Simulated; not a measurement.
# CdMoO4: elastic constants

Program: an electronic-structure code. Level of theory: DFT PBE+U, scalar-relativistic, plane waves, PAW. These are calculated values, not measurements.

### Step 1. The structure to begin with

Symmetry: I4_1/a, No. 88, tetragonal system. Conventional cell: a = 5.156 Å, b = 5.156 Å, c = 11.196 Å, α = 90.00°, β = 90.00°, γ = 90.00°. Cd (site symmetry -4) is surrounded by 8 O at 2.40 to 2.44 Å. Mo (site symmetry -4) has 4 O at 1.75 Å as nearest neighbours. Around O (site symmetry 1) lie 1 Mo at 1.75 Å and 2 Cd at 2.40 to 2.44 Å.

Structure file:

```
Cd Mo O
1.0
    -2.57800    2.57800    5.59800
     2.57800   -2.57800    5.59800
     2.57800    2.57800   -5.59800
Cd Mo O
2 2 8
Cartesian
  0.0000 2.5780 2.7990
  0.0000 0.0000 0.0000
  2.5780 0.0000 2.7990
  0.0000 0.0000 5.5980
  3.8154 -0.8198 1.8709
  0.8198 1.2374 4.6699
  1.3406 0.8198 1.8709
  1.7582 1.3406 -0.9281
  1.3406 3.3978 0.9281
  1.7582 -1.2374 3.7271
  1.2374 -0.8198 6.5261
  3.3978 1.2374 3.7271
```

Source of the structure: the Crystallography Open Database.

(A quick probe on a coarse mesh, which set the mesh and smearing, is not shown.)

### Step 3. Rough relaxation on the coarse mesh

Contents of input.yaml:

```yaml
crystal:
  lattice:
    - [-2.578, 2.578, 5.598]
    - [2.578, -2.578, 5.598]
    - [2.578, 2.578, -5.598]
  atoms:
    - { symbol: Cd, position: [0.75, 0.25, 0.5] }
    - { symbol: Cd, position: [0.0, 0.0, 0.0] }
    - { symbol: Mo, position: [0.25, 0.75, 0.5] }
    - { symbol: Mo, position: [0.5, 0.5, 0.0] }
    - { symbol: O, position: [0.0081, 0.9071, 0.581] }
    - { symbol: O, position: [0.6571, 0.5761, 0.399] }
    - { symbol: O, position: [0.3261, 0.4271, 0.419] }
    - { symbol: O, position: [0.1771, 0.2581, 0.601] }
    - { symbol: O, position: [0.7419, 0.3429, 0.919] }
    - { symbol: O, position: [0.0929, 0.6739, 0.101] }
    - { symbol: O, position: [0.4239, 0.8229, 0.081] }
    - { symbol: O, position: [0.5729, 0.9919, 0.899] }
basis:
  ecutwfc: 420
kpoints:
  mp_grid: { grid: [6, 6, 6] }
hamiltonian:
  xc: pbe
  hubbard: { sites: [{ species: Mo, l: d, u_eff: 4.38 }] }
scf:
  occupations: { method: gaussian, width: 0.1 }
output:
  forces: true
  stress: true
  eigenvalues: true
relax:
  adjacent_minimum: "off"
  f_tol: 0.05
  max_steps: 80
  cell: { stress_tol: 0.5 }
```

Launch:

```
$ dft run input.yaml --threads 8 --pin off --max-ram 22528MiB --backend cpu --events-out ev --progress --plain --runs-dir out
```

What time and memory should one allow on 8 threads of an x86-64 CPU, shared host?

About 14 s, with a peak of 1.2 GiB.
